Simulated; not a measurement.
All numbers below come from an electronic-structure code, DFT PBE, scalar-relativistic, plane waves, PAW. Settings: cutoff 420 eV, Γ-centred meshes spaced at most about 0.3 Å⁻¹, and about 0.25 Å⁻¹ or finer for metals (2π included), Gaussian smearing. Spin is collinear in cells that carry moments; the others ran without spin or lost their moments.

Temperature and zero-point effects are left out.

Problem. Order these relaxed structures of ZrIn2Se3 by energy, lowest first, with the energy over the lowest of them.
A.
(no moments)
```
CELL_PARAMETERS angstrom
3.91710 0.00000 0.00000
0.00000 3.91710 0.00000
0.00000 0.00000 9.20992
ATOMIC_POSITIONS crystal
Zr 0.50000 0.50000 0.00000
In 0.50000 0.00000 0.69886
In 0.00000 0.50000 0.30114
Se 0.50000 0.00000 0.36557
Se 0.00000 0.50000 0.63443
Se 0.00000 0.00000 0.00000
```

B.
(no moments)
```
CELL_PARAMETERS angstrom
3.89535 0.00000 0.00000
0.00000 3.89535 0.00000
0.00000 0.00000 10.49253
ATOMIC_POSITIONS crystal
Zr 0.00000 0.00000 0.50000
In 0.00000 0.50000 0.23853
In 0.50000 0.00000 0.76147
Se 0.50000 0.50000 0.00000
Se 0.00000 0.00000 0.00000
Se 0.50000 0.50000 0.50000
```

C.
(parallel moments up to 1.5 μB)
```
CELL_PARAMETERS angstrom
7.26269 0.00000 0.00000
-3.63135 6.28968 0.00000
0.00000 0.00000 3.67038
ATOMIC_POSITIONS crystal
Zr 0.00000 0.00000 0.00000
In 0.66667 0.33333 0.00000
In 0.33333 0.66667 0.00000
Se 0.50000 0.50000 0.50000
Se 0.50000 0.00000 0.50000
Se 0.00000 0.50000 0.50000
```

Solution. A (0 meV/atom), B (232 meV/atom), C (714 meV/atom). Forms: A P-4m2; B P-4m2; C P6/mmm. Counting Se atoms around In and Zr (those within 1.25 times the shortest such distance or 1.15 times the sum of covalent radii, 1.27 where that leaves under three; a plus sign parts nearer from farther groups; the shortest distance is added where it exceeds 1.18 times the sum of covalent radii): A has Zr 4, In 5+2; B has Zr 4, In 6 from 3.2 Å; C has Zr 12 from 4.1 Å, In 6. All come from invented guesses. The lowest form computed isn't among them: it has Zr and In ordered on caesium chloride sites, space group P4/mmm (No. 123), 23.1 Å³/atom and lies 205 meV/atom below the best shown.

Another magnetic order may lie lower. Cells relaxed within their symmetry can be saddle points. Some structure types and database cells were kept out of the candidates from the start, so a known form may be missing.
